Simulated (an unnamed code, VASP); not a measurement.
# One calculation of TiAl (an interface model), two programs

```
Ti Al
1.0
     2.89807    0.00000    0.00000
    -1.44904    2.50980    0.00000
     0.00000    0.00000   28.43426
Ti Al
4 4
Direct
  0.33333 0.66667 0.21101
  0.66667 0.33333 0.28612
  0.33333 0.66667 0.37000
  0.66667 0.33333 0.44746
  0.66667 0.33333 0.54415
  0.33333 0.66667 0.62515
  0.00000 0.00000 0.70620
  0.66667 0.33333 0.78821
```

Alike in both runs: functional PBEsol; k mesh 15 × 15 × 1; occupations methfessel-paxton of order 1, width 0.1 eV; no spin polarisation.

The unnamed code relaxed the structure, and its values are those at the end. VASP's run is a single point on that final structure, the one shown.

|  | VASP | unnamed code |
| --- | --- | --- |
| version | VASP 6.6.1 | unnamed code |
| potentials or method | VASP PAW PBE potentials, release 64 (Ti_sv, Al) | scalar-relativistic, plane waves, PAW |
| plane-wave cutoff (eV) | 520 | 420 |
| valence electrons in the cell | 60 | 60 |

The unnamed code gave:

| Quantity | Value |
| --- | --- |
| gap on the k mesh at the Fermi level (eV) | none |
| rms of the force components (eV/Å) | 0.003 |

Problem. Which values does VASP return?

Solution. gap on the k mesh at the Fermi level (eV): none; rms of the force components (eV/Å): 0.006.

A gap of «none» marks a metal or a gap that the smearing closes. The unnamed code warned: «pseudo_functional_mismatch».

Caveats: the PAW data sets were made with another functional, which shifts forces and pressure a little (VASP).

How long it took:

- unnamed code: 18 s of wall time on 2 threads of an AMD EPYC 9R45 (Zen 5), started by `dft run input.yaml --threads 2 --pin off --max-ram 5120MiB --backend cpu --events-out ev --progress --plain --runs-dir out`.

Each time is that of a single run on a host shared with other jobs, which can slow it. The unnamed code's time covers its whole relaxation, of 3 steps. The unnamed code was a development build. These times show the scale of the cost.
